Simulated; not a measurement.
A trial structure of GeS2 was built thus: sheets of the TaS2 type stacked in turn (Cmcm, No. 63) (elements of the layers in order: GeS2 (TaS2 type), GeS2 (TaS2 type)). A sheet's type names the database crystal that the layer was cut from.

```cif
data_structure
_symmetry_space_group_name_H-M 'Cmcm'
_symmetry_Int_Tables_number 63
_cell_length_a 2.6943
_cell_length_b 4.6465
_cell_length_c 13.0385
_cell_angle_alpha 90.000
_cell_angle_beta 90.000
_cell_angle_gamma 90.000
_cell_volume 163.23
loop_
_atom_site_label
_atom_site_type_symbol
_atom_site_symmetry_multiplicity
_atom_site_Wyckoff_symbol
_atom_site_fract_x
_atom_site_fract_y
_atom_site_fract_z
_atom_site_occupancy
Ge1 Ge 4 c 0.50000 0.83000 0.25000 1
S1 S 8 f 0.50000 0.48800 0.38611 1
```

All numbers below come from an electronic-structure code, DFT PBE+D3(BJ), scalar-relativistic, plane waves, PAW. Cutoff 420 eV, Gaussian smearing, Γ-centred meshes. Cell and atoms relax first on a coarse mesh and then on a finer one. In between, the cell is made exact in the group found at 0.06 Å. In metals the finer mesh still leaves noise of several meV/atom or more. The steps can't lower the symmetry of their start. No spin polarisation.

A guess keeps its type if space group and coordination stay and the shape of the cell changes little (axis ratios within about 15 %, angles within 6°); the volume may change.

Task: Does it keep its structure type, or change into something else?

Result: It doesn't keep its type. The symmetry stays Cmcm (No. 63). The volume per atom grows by 32.7 %, from 13.6 to 18.1 Å³. The shortest distance goes from 2.35 Å (Ge–S) to 2.50 Å (Ge–S). Counting neighbours within 15 % of an atom's shortest distance, the start has Ge 12, S 9 and the end Ge 6, S 5. In detail, at the end around Ge lie 6 S at 2.50–2.54 Å; around S lie 3 Ge at 2.50–2.54 Å and 2 S at 2.81 Å.

```xyz
6
Lattice="1.7281 -2.9837 0.0000 1.7281 2.9837 0.0000 0.0000 0.0000 10.5048" Properties=species:S:1:pos:R:3 pbc="T T T"
Ge    1.7281   -2.2416    2.6262
Ge    1.7281    2.2416    7.8786
S     1.7281    1.7022    4.1639
S     1.7281    1.7022    1.0885
S     1.7281   -1.7022    9.4163
S     1.7281   -1.7022    6.3410
```

The last run used a 12×12×4 mesh (in the run's order of axes) for its 6-atom cell and Gaussian smearing of 0.10 eV. Symmetry constrained the relaxation, so the result can be a saddle point.

Wall-clock times with 6 atoms in the input, where recorded: PBE+D3(BJ) single point, 13 s; PBE+D3(BJ) cell relaxation (2 runs), 5.2 to 5.7 min each. They ran on one thread of Intel Xeon at 2.5 GHz (Skylake/Cascade Lake). Launch command: `dft run input.yaml --threads 1 --pin off --max-ram 2560MiB --backend cpu --events-out ev --progress --plain --runs-dir out`. This isn't a like-for-like benchmark. The hosts were shared with other jobs. The program was a development build.
